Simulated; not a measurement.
# WSe2 sheet: levels of theory, part 2 of 2

The task, for WSe2 sheet: compare levels of theory; the runs are relaxing the atoms and single point.

unnamed code; DFT PBEsol, scalar-relativistic, plane waves, PAW, and further levels as typed in the inputs.

## (5) Single point: HSE06 with spin-orbit coupling, mesh 6×6×1

It takes the final geometry of step 2.

Input file input.yaml:

```yaml
crystal:
  lattice:
    - [3.218, 0.0, 0.0]
    - [-1.609, 2.7868697494, 0.0]
    - [0.0, 0.0, 30.5599999973]
  atoms:
    - { symbol: Se, position: [0.6666666667, 0.3333333333, 0.2944042239] }
    - { symbol: W, position: [0.3333333333, 0.6666666667, 0.349803665] }
    - { symbol: Se, position: [0.6666666667, 0.3333333333, 0.405203106] }
  periodic: [true, true, false]
scf:
  occupations: { method: gaussian, width: 0.01 }
  n_extra_bands: 8
output:
  eigenvalues: true
  eigenstates:
    kpoints:
      - [0.0, 0.0, 0.0]
      - [0.016667, 0.016667, 0.0]
      - [0.033333, 0.033333, 0.0]
      - [0.05, 0.05, 0.0]
      - [0.066667, 0.066667, 0.0]
      - [0.1, 0.1, 0.0]
      - [0.133333, 0.133333, 0.0]
      - [0.166667, 0.166667, 0.0]
      - [0.2, 0.2, 0.0]
      - [0.233333, 0.233333, 0.0]
      - [0.25, 0.25, 0.0]
      - [0.266667, 0.266667, 0.0]
      - [0.283333, 0.283333, 0.0]
      - [0.3, 0.3, 0.0]
      - [0.316667, 0.316667, 0.0]
      - [0.333333, 0.333333, 0.0]
      - [0.35, 0.35, 0.0]
      - [0.366667, 0.366667, 0.0]
      - [0.383333, 0.383333, 0.0]
      - [0.4, 0.4, 0.0]
      - [0.025, 0.0, 0.0]
      - [0.05, 0.0, 0.0]
      - [0.075, 0.0, 0.0]
      - [0.1, 0.0, 0.0]
      - [0.5, 0.0, 0.0]
    top_band: c8
    e_range: [-2.5, 3]
  write_density: true
  write_potential: true
  elf: true
  volumetric_format: npy
kpoints:
  mp_grid: { grid: [6, 6, 1] }
hamiltonian:
  xc: hse06
  pseudopotentials: { kind: paw_fr }
magnetization:
  noncollinear: true
  spin_orbit: true
```

The run is started by

```console
dft run input.yaml --threads 8 --pin off --max-ram 24576MiB --backend cpu --events-out ev --progress --plain --runs-dir out
```

Output:

```text
Warning: RAYON_NUM_THREADS=8 ignored (pool sized by the plan → 8); use --threads N
scf.n_extra_bands = 8 over 46 filled bands (N_el = 46.0): the run solves 54 bands
Engine: dft, x86_64-unknown-linux-gnu
Pseudopotentials: kind: paw_fr
Pseudopotential: Se, paw_fr, valence charge 16, recommended cutoff 420 eV (normal), Se.paw#standard-fr
Pseudopotential: W, paw_fr, valence charge 14, recommended cutoff 420 eV (normal), W.paw#standard-fr
Functional definition: HSE06
  parameter a = 0.25
  parameter omega = 0.11/bohr
  exchange = pbe_x - a*pbe_x_sr(omega) + a*exact_x_sr(omega)
  correlation = pbe_c
non-collinear run that drives no moment, with spin-orbit: no starting moment large enough to seed its density (crystal.atoms[].spin), no starting occupations that ask for one, no magnetisation constraint and no magnetic field, so the semilocal B_xc is pinned to zero
Crystal: 3 atoms, lattice volume = 274.067 Å³
Basis set: ecut = 420 eV, 5479 PW (Γ)
Bands: 54, of which v1, the nominal top of the filled ones, is band 46 counted from 1 (45 counted from 0)
Symmetry: 12 space group operations + 12 with time reversal
Magnetic group: BNS 187.210 (UNI 1440), of the structure as read, at distance tolerance 6.5e-5 Å
k-points: 7 of 36 (time reversal used)
Projection manifold: j_resolved (fully-relativistic pseudo-atomic orbitals)
Non-local potential: Se, projectors of the file, l = 0: 2, l = 1: 4, l = 2: 6, l = 3: 2
Non-local potential: W, projectors of the file, l = 0: 3, l = 1: 4, l = 2: 4, l = 3: 2
PAW form: soft (Blöchl's): semilocal exchange-correlation on the pseudo side does not see the compensation charge
PAW frozen core: Se, regenerated for the run's functional, and the local potential with it (the file was generated under x = pbe(κ = 0.804, μ = 0.2195149727645171), c = pbe(β = 0.06672455060314922))
PAW frozen core: W, regenerated for the run's functional, and the local potential with it (the file was generated under x = pbe(κ = 0.804, μ = 0.2195149727645171), c = pbe(β = 0.06672455060314922))
PAW one-centre angular grid: Se, 590 points (default); XC on 193 of its mesh's 2701 points in the sphere
PAW one-centre angular grid: W, 590 points (default); XC on 96 Gauss nodes
Initial density: superposition of atomic densities (neutral atoms: chi_scale 0, normalization atom)
Initial wavefunctions: pseudopotential atomic-orbital guess
Functional: x = pbe(κ = 0.804, μ = 0.2195149727645171), c = pbe(β = 0.06672455060314922), warm-up for x = pbe(κ = 0.804, μ = 0.2195149727645171) + 0.25 (exact − pbe) at short range (hse, ω = 0.20786987370883472 Å⁻¹), c = pbe(β = 0.06672455060314922); HSE06 as pw.x's `hse` composes it (authors' and Libxc's form: `xc: wpbeh`)
iter 1 solved again at ethr=2.39e-3 eV; its pass at ethr=1.00e-1 eV (dr2=1.10e0 eV) is discarded
SCF iter   1: F=—  HF=-21349.803078 eV  |F-HF|=—  |Δ(HF+E_count)|=         —  Δρ=1.58e-2  dr2=1.20e0  dr2_m=0.00e0 (ungated)  ethr=2.39e-3  |M|=0.00e0 ∫|m|=0.00e0 μB  |m|>n=0.0e0 m-floor=0.0e0 τ_xc=0.0e0  β_m=0.30  ⟨swp⟩=4.1  Hψ=2244  notcnv=0
preconditioner: auto → none  [insulator: Δε(μ)=1.488 eV  Ē_g=8.740 eV  σ=0.010 eV  W_gap=1.00  n_scr=18 (ndim 8)  ℏωp=9.5 eV  f_vac=0.761  D(μ)=0.00/eV (n_scr^D=0)]
SCF iter   2: F=—  HF=-21349.552289 eV  |F-HF|=—  |Δ(HF+E_count)|=   2.51e-1  Δρ=1.18e-2  dr2=4.04e-1  dr2_m=0.00e0 (ungated)  ethr=2.39e-3  |M|=0.00e0 ∫|m|=0.00e0 μB  |m|>n=0.0e0 m-floor=0.0e0 τ_xc=0.0e0  β_m=0.34  ⟨swp⟩=4.6  Hψ=958  notcnv=0
SCF iter   3: F=—  HF=-21349.521754 eV  |F-HF|=—  |Δ(HF+E_count)|=   3.05e-2  Δρ=7.00e-3  dr2=3.03e-1  dr2_m=0.00e0 (ungated)  ethr=8.79e-4  |M|=0.00e0 ∫|m|=0.00e0 μB  |m|>n=0.0e0 m-floor=0.0e0 τ_xc=0.0e0  β_m=0.31  ⟨swp⟩=4.3  Hψ=948  notcnv=0
iter 4 solved again at ethr=3.49e-5 eV; its pass at ethr=6.59e-4 eV (dr2=1.61e-2 eV) is discarded
SCF iter   4: F=—  HF=-21349.484943 eV  |F-HF|=—  |Δ(HF+E_count)|=   3.68e-2  Δρ=3.27e-3  dr2=1.64e-2  dr2_m=0.00e0 (ungated)  ethr=3.49e-5  |M|=0.00e0 ∫|m|=0.00e0 μB  |m|>n=0.0e0 m-floor=0.0e0 τ_xc=0.0e0  β_m=0.49  ⟨swp⟩=4.1  Hψ=1723  notcnv=0
SCF iter   5: F=—  HF=-21349.485219 eV  |F-HF|=—  |Δ(HF+E_count)|=   2.76e-4  Δρ=4.33e-4  dr2=4.53e-4  dr2_m=0.00e0 (ungated)  ethr=3.49e-5  |M|=0.00e0 ∫|m|=0.00e0 μB  |m|>n=0.0e0 m-floor=0.0e0 τ_xc=0.0e0  β_m=0.53  ⟨swp⟩=4.0  Hψ=902  notcnv=0
SCF iter   6: F=-21349.485347 eV  HF=-21349.485345 eV  |F-HF|=2.25e-6  |Δ(HF+E_count)|=   1.26e-4  Δρ=1.38e-4  dr2=2.35e-5  dr2_m=0.00e0 (ungated)  ethr=9.84e-7  |M|=0.00e0 ∫|m|=0.00e0 μB  |m|>n=0.0e0 m-floor=0.0e0 τ_xc=0.0e0  ⟨swp⟩=4.4  Hψ=1020  notcnv=0  defer=2
SCF 1 stopped early in 6 iterations: F = -21349.485347 eV  dr2 = 2.35e-5
Projection manifold: j_resolved (fully-relativistic pseudo-atomic orbitals)
Initial density: handed on by an earlier stage of this run
Initial wavefunctions: those handed on with the density
Functional: x = pbe(κ = 0.804, μ = 0.2195149727645171) + 0.25 (exact − pbe) at short range (hse, ω = 0.20786987370883472 Å⁻¹), c = pbe(β = 0.06672455060314922); HSE06 as pw.x's `hse` composes it (authors' and Libxc's form: `xc: wpbeh`)
Exchange kernel: α = 0.2500, screened, ω = 0.2079 Å⁻¹, Wigner–Seitz truncation, v(0) = 1044.7429 eV·Å³, q-mesh 6×6×1, nearest image of the exchange supercell L = 19.31 Å, pair-density grid 20×20×216, without the augmentation charges, whose exchange is taken in its separable form by FFT convolution over the k-point mesh (the finest that the files' search goes to), smooth part of the exact exchange by density-matrix convolution
Frozen-core exchange: fock
SCF iter   1: F=—  HF=-21333.052067 eV  |F-HF|=—  |Δ(HF+E_count)|=         —  Δρ=3.38e-3  dr2=6.77e-2  dr2_m=0.00e0 (ungated)  ethr=5.10e-7  |M|=0.00e0 ∫|m|=0.00e0 μB  |m|>n=0.0e0 m-floor=0.0e0 τ_xc=0.0e0  β_m=0.30  ⟨swp⟩=11.4  Hψ=2031  notcnv=0
preconditioner: auto → none  [insulator: Δε(μ)=1.718 eV  Ē_g=9.924 eV  σ=0.010 eV  W_gap=1.00  n_scr=18 (ndim 8)  ℏωp=9.5 eV  f_vac=0.767  D(μ)=0.00/eV (n_scr^D=0)]
SCF iter   2: F=—  HF=-21333.032878 eV  |F-HF|=—  |Δ(HF+E_count)|=   1.92e-2  Δρ=1.34e-3  dr2=3.10e-3  dr2_m=0.00e0 (ungated)  ethr=5.10e-7  |M|=0.00e0 ∫|m|=0.00e0 μB  |m|>n=0.0e0 m-floor=0.0e0 τ_xc=0.0e0  β_m=0.48  ⟨swp⟩=5.0  Hψ=1519  notcnv=0
SCF iter   3: F=—  HF=-21333.038805 eV  |F-HF|=—  |Δ(HF+E_count)|=   5.93e-3  Δρ=4.98e-4  dr2=6.13e-4  dr2_m=0.00e0 (ungated)  ethr=5.10e-7  |M|=0.00e0 ∫|m|=0.00e0 μB  |m|>n=0.0e0 m-floor=0.0e0 τ_xc=0.0e0  β_m=0.48  ⟨swp⟩=4.6  Hψ=1291  notcnv=0
SCF iter   4: F=—  HF=-21333.038664 eV  |F-HF|=—  |Δ(HF+E_count)|=   1.41e-4  Δρ=1.31e-4  dr2=7.30e-5  dr2_m=0.00e0 (ungated)  ethr=5.10e-7  |M|=0.00e0 ∫|m|=0.00e0 μB  |m|>n=0.0e0 m-floor=0.0e0 τ_xc=0.0e0  β_m=0.60  ⟨swp⟩=3.0  Hψ=923  notcnv=0
SCF iter   5: F=—  HF=-21333.038819 eV  |F-HF|=—  |Δ(HF+E_count)|=   1.56e-4  Δρ=4.98e-5  dr2=1.14e-5  dr2_m=0.00e0 (ungated)  ethr=1.24e-7  |M|=0.00e0 ∫|m|=0.00e0 μB  |m|>n=0.0e0 m-floor=0.0e0 τ_xc=0.0e0  β_m=0.60  ⟨swp⟩=3.6  Hψ=858  notcnv=0
SCF iter   6: F=-21333.038816 eV  HF=-21333.038817 eV  |F-HF|=6.25e-7  |Δ(HF+E_count)|=   2.63e-6  Δρ=1.01e-5  dr2=1.73e-6  dr2_m=0.00e0 (ungated)  ethr=2.26e-8  |M|=0.00e0 ∫|m|=0.00e0 μB  |m|>n=0.0e0 m-floor=0.0e0 τ_xc=0.0e0  ⟨swp⟩=3.3  Hψ=880  notcnv=0
SCF 2 stopped early in 6 iterations: F = -21333.038816 eV  dr2 = 1.73e-6
hybrid outer 1: dexx = +9.841e-3 eV, tail = 9.85e-5 eV
Projection manifold: j_resolved (fully-relativistic pseudo-atomic orbitals)
Exchange kernel: α = 0.2500, screened, ω = 0.2079 Å⁻¹, Wigner–Seitz truncation, v(0) = 1044.7429 eV·Å³, q-mesh 6×6×1, nearest image of the exchange supercell L = 19.31 Å, pair-density grid 20×20×216, without the augmentation charges, whose exchange is taken in its separable form by FFT convolution over the k-point mesh (the finest that the files' search goes to), smooth part of the exact exchange by density-matrix convolution
Frozen-core exchange: fock
SCF iter   1: F=—  HF=-21333.039102 eV  |F-HF|=—  |Δ(HF+E_count)|=         —  Δρ=2.85e-5  dr2=4.01e-6  dr2_m=0.00e0 (ungated)  ethr=1.07e-6  |M|=0.00e0 ∫|m|=0.00e0 μB  |m|>n=0.0e0 m-floor=0.0e0 τ_xc=0.0e0  β_m=0.30  ⟨swp⟩=3.9  Hψ=798  notcnv=0
preconditioner: auto → none  [insulator: Δε(μ)=1.752 eV  Ē_g=9.868 eV  σ=0.010 eV  W_gap=1.00  n_scr=18 (ndim 8)  ℏωp=9.5 eV  f_vac=0.767  D(μ)=0.00/eV (n_scr^D=0)]
SCF iter   2: F=—  HF=-21333.039103 eV  |F-HF|=—  |Δ(HF+E_count)|=   1.10e-6  Δρ=1.50e-5  dr2=5.02e-7  dr2_m=0.00e0 (ungated)  ethr=7.26e-9  |M|=0.00e0 ∫|m|=0.00e0 μB  |m|>n=0.0e0 m-floor=0.0e0 τ_xc=0.0e0  β_m=0.65  ⟨swp⟩=4.0  Hψ=1193  notcnv=0
SCF iter   3: F=—  HF=-21333.039103 eV  |F-HF|=—  |Δ(HF+E_count)|=   3.64e-7  Δρ=6.92e-6  dr2=1.41e-7  dr2_m=0.00e0 (ungated)  ethr=9.44e-10  |M|=0.00e0 ∫|m|=0.00e0 μB  |m|>n=0.0e0 m-floor=0.0e0 τ_xc=0.0e0  β_m=0.65  ⟨swp⟩=3.7  Hψ=959  notcnv=0  defer=2
iter 4 solved again at ethr=8.30e-12 eV; its pass at ethr=2.72e-10 eV (dr2=3.82e-9 eV) is discarded
SCF iter   4: F=-21333.039103 eV  HF=-21333.039103 eV  |F-HF|=1.04e-9  |Δ(HF+E_count)|=   2.47e-8  Δρ=1.45e-6  dr2=5.51e-9  dr2_m=0.00e0 (ungated)  ethr=8.30e-12  |M|=0.00e0 ∫|m|=0.00e0 μB  |m|>n=0.0e0 m-floor=0.0e0 τ_xc=0.0e0  ⟨swp⟩=5.6  Hψ=1725  notcnv=0
eigensolver tolerance schedule: the retry pair's looser diagonalisation over-reported the residual by 0.25 of it (diagonalisation noise at 0.26 of the residual, at the tolerance the schedule requests for it); recorded, not acted on — ethr = c·dr2/N_el stays at c = 1.0e-1
SCF 3 converged in 4 iterations: F = -21333.039103 eV  dr2 = 5.51e-9
hybrid outer 2: dexx = +7.062e-7 eV, tail = 4.27e-8 eV, Δε = 3.78e-3 eV (about 1.69e-4 eV left of the loop's levels)
NSCF: frozen V_eff on 25 k-points
WARN: The output density's exchange-correlation potential varies sharply where the density is thin. Do not read a vacuum level from v_tot or v_xc, or from such a field of the output density. On a cell that repeats whose density bears no net charge and no dipole along the vacuum's axis use v_es (v_loc + v_h of the components); under efield.dipole_correction with no amplitude use v_es + v_field, which holds any external_charges[].barrier, or the levels of the report's work_function block, which leave it out; under a non-zero efield.amplitude the vacuum is tilted and has no level; on a cell that repeats and bears such a dipole with no correction it is tilted too, and efield.dipole_correction with no amplitude gives each side of its ramp a level where efield: is served; in a cell that repeats whose density bears a net charge (total_charge, or a fill off its count) it is curved and has none; of a slab under crystal.periodic whose density bears no net charge use v_es, which has a level on each side, short of where the two are joined; of another it falls or rises all the way out and has none; of a slab beside external_charges read slab_vacuum_level instead, which it has where they leave it neutral. The grid or the basis barely resolves most such structure, and the values can differ between equally converged runs; as a rule a tighter scf.convergence.dr2_threshold does not remove it. Where the density itself ripples (under the LDA too) a higher basis.ecutwfc lessens it. The files hold the spikes' plane waves up to the density's cutoff. Files: v_tot_of_output_density and the like, and their columns of v_z.tsv (output.write_potential); v_xc_of_output_density and the like, and their columns of v_comp_z.tsv (output.write_potential_components). Measured: with its Gaussian average of σ = 0.25 Å subtracted twice, the exchange-correlation potential is over 0.1 eV at 964 of the grid points where the equally averaged density (valence and model cores) is under 1e-3 e/Å³, and 0.457 eV at the most among them, at an averaged density of 3.5e-4 e/Å³. The input density's (outcome.potential() and, of a run that writes arrays, v_tot and v_xc) is over 0.1 eV, so measured, at 964 points of its own thin density, 0.457 eV at the most. See output.write_potential in the manual, Limitations
hybrid SCF converged: 2 outer / 10 inner (+6 warm-up), last move |dexx| = 7.06e-7 eV, tail = 4.27e-8 eV
Magnetization: |M| = 0.0000 μB,  M = (+0.0000, +0.0000, +0.0000) μB
Absolute magnetization: 0.0000 μB (∫|m|)
  site 0: m = (+0.0000, +0.0000, +0.0000) μB, |m| = 0.0000 μB  (R = 1.04 Å)
  site 1: m = (+0.0000, +0.0000, +0.0000) μB, |m| = 0.0000 μB  (R = 1.04 Å)
  site 2: m = (+0.0000, +0.0000, +0.0000) μB, |m| = 0.0000 μB  (R = 1.04 Å)
Free energy (F): -21333.039104 eV
Frozen-core exchange: fock
Harris-Foulkes:  -21333.039104 eV  (|F-HF|=1.04e-9)
Internal energy: -21333.039104 eV  (E = F + TS)
E sigma→0 (E₀):  -21333.039104 eV
Fermi energy:    -4.235494 eV
--- Per-component energies (eV) ---
  E_band       = -1786.615702
  E_kinetic    = 688.739602
  E_local      = -131596.080056  (includes V_loc(G=0)·N_el)
  E_nonlocal   = -1194.571003
  E_hartree    = 65281.955892
  E_xc         = -380.941187
  E_vxc        = -348.601047  (∫ρ·V_xc dr)
  E_exx        = -177.456060  (= α·E_x^exact, valence–valence)
  E_paw        = -12304.370680  (= ΣΔE_a)
  E_vpaw       = 454.902689  (= ΣTr[D̂ρ^β])
  E_aug_tail   = -0.001270  (compensation charges beyond the density's cutoff)
  E_ewald      = 58354.738268
  E_core_change = -5.052609  (= ΣΔE_core)
  E_smearing   = -0.000000  (= −TS)
  E_closure    = 0.000000  (closes the sum)
  Σ components = -21333.039104   (vs F -21333.039104, Δ=3.64e-12)
--- Band table (eV; the first three rows and the last of 7) ---
  k-point 0: bands = ["-82.9833", "-82.9833", "-57.3800", "-57.3800", "-57.3798", "-57.3798", "-57.3458", "-57.3458", "-57.3454", "-57.3454", "-56.4753", "-56.4753", "-56.4742", "-56.4742", "-56.4461", "-56.4461", "-56.4451", "-56.4451", "-56.4301", "-56.4301", "-56.4297", "-56.4297", "-53.1207", "-53.1207", "-43.2248", "-43.2248", "-43.0027", "-43.0027", "-21.9869", "-21.9869", "-20.5621", "-20.5621", "-12.6454", "-12.6454", "-8.2948", "-8.2948", "-8.1342", "-8.1342", "-7.7650", "-7.7650", "-6.8735", "-6.8735", "-6.3404", "-6.3404", "-5.9323", "-5.9323", "-1.7004", "-1.7004", "-1.4332", "-1.4332", "-1.3958", "-1.3958", "-1.1470", "-1.1470"]
  k-point 1: bands = ["-82.9785", "-82.9785", "-57.3795", "-57.3795", "-57.3794", "-57.3794", "-57.3456", "-57.3456", "-57.3454", "-57.3454", "-56.4743", "-56.4743", "-56.4735", "-56.4735", "-56.4465", "-56.4465", "-56.4455", "-56.4455", "-56.4302", "-56.4302", "-56.4290", "-56.4290", "-53.1392", "-53.1392", "-43.2376", "-43.2376", "-43.0728", "-43.0728", "-21.4934", "-21.4934", "-20.3068", "-20.3068", "-12.0311", "-12.0311", "-9.2443", "-9.2443", "-8.9336", "-8.9336", "-7.5475", "-7.5475", "-7.3365", "-7.3365", "-6.9181", "-6.9181", "-6.1606", "-6.1606", "-2.7003", "-2.7003", "-2.0102", "-2.0102", "-1.8507", "-1.8507", "-0.7905", "-0.7905"]
  k-point 2: bands = ["-82.9689", "-82.9689", "-57.3785", "-57.3785", "-57.3783", "-57.3783", "-57.3456", "-57.3456", "-57.3450", "-57.3450", "-56.4727", "-56.4727", "-56.4719", "-56.4719", "-56.4477", "-56.4477", "-56.4460", "-56.4460", "-56.4300", "-56.4300", "-56.4281", "-56.4281", "-53.1763", "-53.1763", "-43.3158", "-43.3158", "-43.1544", "-43.1544", "-20.2906", "-20.2906", "-19.6969", "-19.6969", "-11.7011", "-11.7011", "-10.5637", "-10.5637", "-10.4610", "-10.4610", "-8.3591", "-8.3591", "-7.8979", "-7.8979", "-6.9952", "-6.9952", "-6.5099", "-6.5099", "-2.7227", "-2.7227", "-2.2236", "-2.2236", "-1.2409", "-1.2409", "-0.0827", "-0.0827"]
  k-point 6: bands = ["-82.9617", "-82.9617", "-57.3786", "-57.3775", "-57.3774", "-57.3770", "-57.3461", "-57.3453", "-57.3453", "-57.3441", "-56.4724", "-56.4705", "-56.4703", "-56.4702", "-56.4524", "-56.4466", "-56.4460", "-56.4455", "-56.4309", "-56.4289", "-56.4281", "-56.4272", "-53.2051", "-53.2017", "-43.3484", "-43.3151", "-43.2633", "-43.2521", "-19.1829", "-19.0920", "-19.0786", "-19.0018", "-11.7363", "-11.6688", "-11.6143", "-11.4327", "-10.6199", "-10.4532", "-9.7514", "-9.6418", "-9.4672", "-9.2016", "-8.3553", "-8.2670", "-5.6425", "-5.1118", "-3.0101", "-2.9648", "-1.9785", "-1.9608", "-1.1543", "-0.6424", "0.8075", "1.0670"]
  the weakly bound empty levels are not read free of the cell's end (exact_exchange)
```

It took 11 min on 8 threads of AMD EPYC 7R43 (Zen 3), shared host; peak memory 9.5 GiB.

Density in a lattice plane of the grid's cell (edges 3.22 and 30.56 Å, at 0.333 of the third edge), which holds Se.

Values in e/Å³, 12 rows by 6 columns:
```
 0.00  0.00  0.00  0.00  0.00  0.00
 0.00  0.00  0.00  0.00  0.00  0.00
 0.00  0.00  0.00  0.00  0.00  0.00
 0.00  0.00  0.00  0.00  0.00  0.00
 0.00  0.00  0.00  0.00  0.00  0.00
 0.00  0.00  0.00  0.00  0.00  0.00
 0.34  0.12  0.35  2.72 14.40  2.57
 0.39  0.49  0.41  0.38  0.39  0.38
 0.04  0.02  0.04  0.12  0.18  0.12
 0.00  0.00  0.00  0.00  0.00  0.00
 0.00  0.00  0.00  0.00  0.00  0.00
 0.00  0.00  0.00  0.00  0.00  0.00
```
Columns run along the first of these edges and rows up along the second, over one cell in 6 and 12 even steps from the bottom left corner. Atoms in the plane (fractional): Se at (0.67, 0.29), Se at (0.67, 0.41).

ELF in the same plane.

Ten even steps from ' ' (0.00) to '@' (0.89):
```
            
            
            
            
            
            
            
            
            
            
--  --@@@@@@
##::##**..**
::==::::::::
##::##**..**
--  --@@@@@@
            
            
            
            
            
```
Columns run along the first of these edges and rows up along the second, over one cell in 6 and 20 even steps from the bottom left corner. Atoms in the plane (fractional): Se at (0.67, 0.29), Se at (0.67, 0.41).

Both are smooth fields of the valence electrons: close to the nuclei they are not physical.

Outside the cores ELF peaks at 0.90 beside Se, off the lines to its neighbours, 1.0 Å from Se; 0.80 on the Se–W line, 0.9 Å from Se; 0.55 between the atoms, 1.9 Å from W.

## (6) The runs side by side

What follows sums up all 2 parts.

```
step                            level   k mesh  energy (eV)  gap on the mesh (eV)    time
   2                           PBEsol  12×12×1   -21106.702                  1.59   8.5 s
   3     LDA with spin-orbit coupling  12×12×1   -20921.982                  1.27    24 s
   4  r2SCAN with spin-orbit coupling  12×12×1   -21324.438                  1.44    43 s
   5   HSE06 with spin-orbit coupling    6×6×1   -21333.039                  1.75  11 min
```

Totals of different systems or levels have different zeros; only balanced differences at one level mean anything.

**Reading.** The rows set the runs side by side; convergence of the settings was not tested in this session.
